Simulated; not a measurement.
input.yaml

```yaml
crystal:
  lattice:
    - [14.0, 0.0, 0.0]
    - [0.0, 14.4, 0.0]
    - [0.0, 0.0, 14.8]
  atoms:
    - { symbol: Ir, position: [0.5, 0.5, 0.5], spin: 1.0 }
  symmetry: { detect: false, time_reversal: true }
hamiltonian:
  xc: r2scan
  pseudopotentials:
    kind: paw
    paw:
      Ir: "pseudopotentials/Ir.paw"
basis:
  ecutwfc: 500
  fft_grid_basis: typed
kpoints:
  mp_grid: { grid: [1, 1, 1], shift: [0, 0, 0] }
magnetization:
  spin_polarized: true
scf:
  occupations: { method: fermi_dirac, width: 0.01 }
```

Output

```
Engine: dft, aarch64-unknown-linux-gnu
Pseudopotentials: kind: paw
Pseudopotential: Ir, paw, valence charge 17, recommended cutoff 500 eV (meta_gga) 
Functional definition: r2SCAN
  parameter k0 = 0.174
  parameter k1 = 0.065
  parameter a1 = 4.9479
  exchange = r2scan_x(k0 = k0, k1 = k1, a1 = a1)
  correlation = r2scan_c
Crystal: 1 atoms, lattice volume = 2983.680 Å³
Basis set: ecut = 500 eV, 75747 PW (Γ), exchange–correlation on 432×432×432 points (64 copies of the dense FFT grid, shifted against one another)
Bands: 13, of which v1, the nominal top of the filled ones, is band 9 counted from 1 (8 counted from 0)
Symmetry: 1 space group operations
k-points: 1
Non-local potential: Ir, projectors of the file, l = 0: 3, l = 1: 2, l = 2: 2, l = 3: 1
PAW form: soft (Blöchl's): semilocal exchange-correlation on the pseudo side does not see the compensation charge
PAW frozen core: Ir, regenerated for the run's functional (the file was generated under x = pbe(κ = 0.804, μ = 0.2195149727645171), c = pbe(β = 0.06672455060314922))
PAW one-centre angular grid: Ir, 590 points (default); XC on 160 Gauss nodes
Initial density: superposition of atomic densities (neutral atoms: chi_scale 0, normalization atom)
Starting moments: Σ|m| = 1 μB on 1 of 1 site
Initial wavefunctions: pseudopotential atomic-orbital guess
Functional: x = r2scan, c = r2scan; τ floored in thin density (d = 2e-4 eV/Å³)
SCF iter   1: F=—  HF=-11938.923774 eV  |F-HF|=—  |Δ(HF+E_count)|=         —  Δρ=7.11e-3 (↑7.11e-3 ↓4.15e-3)  dr2=5.88e-1  dr2_τ=1.53e-1  dr2_m=8.35e-1  M=3.000 μB ∫|m|=3.006 μB  β_m=0.30  ethr=3.10e-3  ⟨swp⟩=7.0  Hψ=196  notcnv=0
Mixer restart at iter 1: flushing history
SCF iter   2: F=—  HF=-11939.161370 eV  |F-HF|=—  |Δ(HF+E_count)|=   2.38e-1  Δρ=4.56e-3 (↑4.56e-3 ↓2.69e-3)  dr2=2.72e-1  dr2_τ=4.00e-3  dr2_m=3.42e-1  M=3.000 μB ∫|m|=3.005 μB  β_m=0.72  ethr=3.10e-3  ⟨swp⟩=3.5  Hψ=63  notcnv=0  κ⁻¹=1.0e0(r=1)
SCF iter   3: F=—  HF=-11942.005314 eV  |F-HF|=—  |Δ(HF+E_count)|=         —  Δρ=7.28e-3 (↑8.48e-4 ↓7.28e-3)  dr2=3.90e-1  dr2_τ=4.07e-2  dr2_m=3.76e-1  M=3.000 μB ∫|m|=3.008 μB  β_m=1.00  ethr=1.60e-3  ⟨swp⟩=3.5  Hψ=53  notcnv=0  κ⁻¹=1.0e0(r=1)
SCF iter   4: F=—  HF=-11941.407749 eV  |F-HF|=—  |Δ(HF+E_count)|=   5.98e-1  Δρ=2.42e-3 (↑1.18e-3 ↓2.42e-3)  dr2=3.31e-1  dr2_τ=1.15e-2  dr2_m=3.62e-2  M=3.000 μB ∫|m|=3.009 μB  β_m=1.00  ethr=2.94e-4  ⟨swp⟩=5.0  Hψ=82  notcnv=0  κ⁻¹=1.0e0(r=1)
SCF iter   5: F=—  HF=-11941.572141 eV  |F-HF|=—  |Δ(HF+E_count)|=   1.64e-1  Δρ=1.52e-3 (↑5.18e-4 ↓1.52e-3)  dr2=1.27e-1  dr2_τ=2.60e-3  dr2_m=8.18e-3  M=3.000 μB ∫|m|=3.011 μB  β_m=1.00  ethr=2.94e-4  ⟨swp⟩=3.0  Hψ=74  notcnv=0  defer=1  κ⁻¹=4.0e-1(r=2)
SCF iter   6: F=—  HF=-11941.593320 eV  |F-HF|=—  |Δ(HF+E_count)|=   2.12e-2  Δρ=9.86e-4 (↑5.63e-4 ↓9.86e-4)  dr2=7.55e-2  dr2_τ=5.34e-4  dr2_m=1.71e-3  M=3.000 μB ∫|m|=3.013 μB  β_m=1.00  ethr=2.94e-4  ⟨swp⟩=3.5  Hψ=48  notcnv=0  defer=1  κ⁻¹=2.8e-2(r=3)
SCF iter   7: F=—  HF=-11941.595365 eV  |F-HF|=—  |Δ(HF+E_count)|=   2.05e-3  Δρ=2.40e-4 (↑2.40e-4 ↓1.43e-4)  dr2=2.56e-3  dr2_τ=1.38e-4  dr2_m=6.28e-4  M=3.000 μB ∫|m|=3.014 μB  β_m=1.00  ethr=2.94e-4  ⟨swp⟩=4.0  Hψ=65  notcnv=0  defer=1  κ⁻¹=6.4e-3(r=4)
SCF iter   8: F=—  HF=-11941.597664 eV  |F-HF|=—  |Δ(HF+E_count)|=   2.30e-3  Δρ=1.86e-4 (↑3.99e-5 ↓1.86e-4)  dr2=4.11e-4  dr2_τ=2.71e-5  dr2_m=2.24e-4  M=3.000 μB ∫|m|=3.015 μB  β_m=1.00  ethr=1.51e-5  ⟨swp⟩=3.0  Hψ=52  notcnv=0  defer=1  κ⁻¹=1.2e-3(r=5)
SCF iter   9: F=—  HF=-11941.597932 eV  |F-HF|=—  |Δ(HF+E_count)|=   2.68e-4  Δρ=1.05e-4 (↑5.65e-5 ↓1.05e-4)  dr2=2.80e-4  dr2_τ=7.34e-6  dr2_m=2.85e-5  M=3.000 μB ∫|m|=3.015 μB  β_m=1.00  ethr=2.42e-6  ⟨swp⟩=3.0  Hψ=57  notcnv=0  defer=1  κ⁻¹=6.0e-5(r=6)
SCF iter  10: F=—  HF=-11941.598365 eV  |F-HF|=—  |Δ(HF+E_count)|=   4.32e-4  Δρ=8.02e-5 (↑4.64e-5 ↓8.02e-5)  dr2=1.42e-4  dr2_τ=2.35e-6  dr2_m=1.06e-5  M=3.000 μB ∫|m|=3.016 μB  β_m=1.00  ethr=1.65e-6  ⟨swp⟩=3.5  Hψ=67  notcnv=0  defer=1  κ⁻¹=8.3e-6(r=7)
SCF iter  11: F=—  HF=-11941.598618 eV  |F-HF|=—  |Δ(HF+E_count)|=   2.53e-4  Δρ=5.92e-5 (↑3.35e-5 ↓5.92e-5)  dr2=7.47e-5  dr2_τ=1.64e-6  dr2_m=7.55e-6  M=3.000 μB ∫|m|=3.017 μB  β_m=1.00  ethr=8.33e-7  ⟨swp⟩=3.5  Hψ=65  notcnv=0  defer=1  κ⁻¹=4.5e-6(r=8)
SCF iter  12: F=—  HF=-11941.598848 eV  |F-HF|=—  |Δ(HF+E_count)|=   2.30e-4  Δρ=2.26e-5 (↑6.99e-6 ↓2.26e-5)  dr2=7.60e-6  dr2_τ=4.17e-7  dr2_m=2.29e-6  M=3.000 μB ∫|m|=3.019 μB  β_m=1.00  ethr=4.39e-7  ⟨swp⟩=4.0  Hψ=61  notcnv=0  defer=1  κ⁻¹=6.2e-6(r=8)
SCF iter  13: F=—  HF=-11941.598896 eV  |F-HF|=—  |Δ(HF+E_count)|=   4.72e-5  Δρ=9.63e-6 (↑4.44e-6 ↓9.63e-6)  dr2=2.14e-6  dr2_τ=1.47e-7  dr2_m=5.19e-7  M=3.000 μB ∫|m|=3.020 μB  β_m=1.00  ethr=4.47e-8  ⟨swp⟩=3.0  Hψ=62  notcnv=0  defer=1  κ⁻¹=3.2e-6(r=8)
SCF iter  14: F=—  HF=-11941.598908 eV  |F-HF|=—  |Δ(HF+E_count)|=   1.23e-5  Δρ=2.48e-6 (↑2.04e-6 ↓2.48e-6)  dr2=1.92e-7  dr2_τ=1.04e-8  dr2_m=9.85e-9  M=3.000 μB ∫|m|=3.021 μB  β_m=1.00  ethr=1.26e-8  ⟨swp⟩=4.0  Hψ=68  notcnv=0  defer=1  κ⁻¹=6.7e-7(r=8)
SCF iter  15: F=—  HF=-11941.598910 eV  |F-HF|=—  |Δ(HF+E_count)|=   2.50e-6  Δρ=1.32e-6 (↑1.29e-6 ↓1.32e-6)  dr2=6.42e-8  dr2_τ=3.03e-9  dr2_m=2.75e-9  M=3.000 μB ∫|m|=3.021 μB  β_m=1.00  ethr=1.13e-9  ⟨swp⟩=3.0  Hψ=52  notcnv=0  defer=1  κ⁻¹=1.0e-5(r=8)
SCF iter  16: F=-11941.598911 eV  HF=-11941.598911 eV  |F-HF|=7.99e-8  |Δ(HF+E_count)|=   6.31e-7  Δρ=1.05e-6 (↑3.93e-7 ↓1.05e-6)  dr2=2.50e-8  dr2_τ=1.54e-9  dr2_m=6.05e-9  M=3.000 μB ∫|m|=3.021 μB  ethr=3.78e-10  ⟨swp⟩=1.0  Hψ=88  notcnv=0
SCF 1 converged in 16 iterations: F = -11941.598911 eV  dr2 = 2.50e-8
this state was not tested for a lower state beside it, because the mixer in use, unlike msr1, does not test its closes by its own steps (another_mixer; see scf.mixing.algorithm and scf.lower_state_search)
SCF converged after 16 iterations
Magnetization: 3.0000 μB (10.0000 up, 7.0000 down)
Absolute magnetization: 3.0213 μB (∫|ρ↑−ρ↓|, with the PAW one-centre terms)
Spin contamination: 0.0054 ħ² per cell (⟨S²⟩ above its minimum at these occupations)
Per-site moments (μB) at R_I (Å): [(3.0000062103770047, 5.775)]
Free energy (F): -11941.598911 eV
Harris-Foulkes:  -11941.598911 eV  (|F-HF|=7.99e-8)
Internal energy: -11941.598911 eV  (E = F + TS)
E sigma→0 (E₀):  -11941.598911 eV
Fermi energy:    -4.846957 eV
--- Per-component energies (eV) ---
  E_band       = -582.996906
  E_kinetic    = 617.057841
  E_local      = -4722.719407  (includes V_loc(G=0)·N_el)
  E_nonlocal   = 80.755629
  E_hartree    = 1994.257032
  E_xc         = -249.045472
  E_vxc        = -326.445474  (∫ρ·V_xc dr)
  E_paw        = -9251.824411  (= ΣΔE_a)
  E_vpaw       = -242.600070  (= ΣTr[D̂ρ^β])
  E_aug_tail   = -0.000015  (compensation charges beyond the density's cutoff)
  E_vtau       = 22.447494  (kinetic-family band-sum trace: ∫τ·v_τ [+ j·A + Jᵃ·Aᵃ] dr)
  E_ewald      = -409.763215
  E_core_change = -0.316894  (= ΣΔE_core)
  E_smearing   = -0.000000  (= −TS)
  E_closure    = -0.000000  (closes the sum)
  Σ components = -11941.598911   (vs F -11941.598911, Δ=0.00e0)
--- Band table (eV) ---
  k-point 0 ↑: bands = ["-99.0626", "-55.9192", "-55.3421", "-55.3419", "-7.8783", "-7.7391", "-7.7391", "-6.4379", "-6.4379", "-6.2605", "-1.1091", "-0.6413", "-0.6398"]
  k-point 0 ↓: bands = ["-97.5332", "-53.7977", "-53.4008", "-53.4008", "-5.6961", "-5.6960", "-5.3136", "-4.3803", "-3.9125", "-3.9124", "-0.1696", "-0.1662", "0.1746"]
```

A run of the calculation behind this took 20 min on 4 threads of Arm Neoverse V2, with a peak memory of 5.7 GiB. Launch command: `dft run input.yaml --threads 4 --pin off --max-ram 8192MiB --backend cpu --events-out ev --progress --plain --runs-dir out`. The host was shared, and the program was a development build.
